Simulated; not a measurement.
Level of theory: DFT PBE, scalar-relativistic, plane waves, PAW. All cells share a 420 eV cutoff and Γ-centred k meshes spaced about 0.3 Å⁻¹ or finer (0.25 for metals, 2π included). No spin polarisation in the final relaxations.

Temperature and zero-point effects are left out. All come from trial cells, and lower structures may exist.

Task: These unrelaxed guesses for Sn₂Sb₃Te₂ are each relaxed within their symmetry. Order them by the energy at which they end, lowest first.
A.

```xyz
7
Lattice="2.1250 1.2269 13.1000 -2.1250 1.2269 13.1000 0.0000 -2.4537 13.1000" Properties=species:S:1:pos:R:3 pbc="T T T"
Sn    0.0000    0.0000   16.8597
Sn    0.0000    0.0000   22.4403
Sb    0.0000    0.0000    0.0000
Sb    0.0000    0.0000    5.6592
Sb    0.0000    0.0000   33.6408
Te    0.0000    0.0000   27.9423
Te    0.0000    0.0000   11.3577
```

B.

```xyz
7
Lattice="2.1250 1.2269 13.1000 -2.1250 1.2269 13.1000 0.0000 -2.4537 13.1000" Properties=species:S:1:pos:R:3 pbc="T T T"
Sn    0.0000    0.0000   27.9423
Sn    0.0000    0.0000   11.3577
Sb    0.0000    0.0000    0.0000
Sb    0.0000    0.0000    5.7378
Sb    0.0000    0.0000   33.5622
Te    0.0000    0.0000   16.7025
Te    0.0000    0.0000   22.5975
```

C.

```xyz
7
Lattice="2.1250 1.2269 13.1000 -2.1250 1.2269 13.1000 0.0000 -2.4537 13.1000" Properties=species:S:1:pos:R:3 pbc="T T T"
Sn    0.0000    0.0000   27.9816
Sn    0.0000    0.0000   11.3184
Sb    0.0000    0.0000   22.5975
Sb    0.0000    0.0000   16.7025
Sb    0.0000    0.0000    0.0000
Te    0.0000    0.0000   34.0338
Te    0.0000    0.0000    5.2662
```

D.

```xyz
7
Lattice="2.1250 1.2269 13.1000 -2.1250 1.2269 13.1000 0.0000 -2.4537 13.1000" Properties=species:S:1:pos:R:3 pbc="T T T"
Sn    0.0000    0.0000   22.5975
Sn    0.0000    0.0000   16.7025
Sb    0.0000    0.0000    0.0000
Sb    0.0000    0.0000   27.9816
Sb    0.0000    0.0000   11.3184
Te    0.0000    0.0000   34.0338
Te    0.0000    0.0000    5.2662
```

Result: B (ends in R-3m, 0 meV/atom), D (ends in R-3m, 17 meV/atom), A (ends in R-3m, 39 meV/atom), C (ends in R-3m, 89 meV/atom).

Weakly bound directions are ill-defined at this level, which has no dispersion term (R-3m at 31.3 Å³/atom), and this can change margins and order among such cells. Spin–orbit coupling, which can matter for Sb and Te, is left out. In R-3m at 31.2 Å³/atom, R-3m at 31.3 Å³/atom, R-3m at 31.1 Å³/atom, R-3m at 30.6 Å³/atom an odd number of electrons in the primitive cell allows no gap without spin; a larger cell or a magnetic state could open one. A magnetic state wasn't ruled out in cells without spin, among them R-3m at 31.2 Å³/atom, R-3m at 31.3 Å³/atom, R-3m at 31.1 Å³/atom, R-3m at 30.6 Å³/atom. Cells relaxed within their symmetry can be saddle points. Some structure types and database cells were kept out of the candidates from the start, so a known form may be missing.

Time and hardware: 8 of the runs behind this (PBE cell relaxation; inputs of 7 atoms) took 15 s to 5.5 min of wall time each (median 2.1 min), on 1 to 4 threads of AMD EPYC 7R43 (Zen 3) or AMD EPYC 9R45 (Zen 5). Launch command of the longest: `dft run input.yaml --threads 1 --pin off --max-ram 2560MiB --backend cpu --events-out ev --progress --plain --runs-dir out`. The hosts were shared, so the times are rough. The program was a development build.
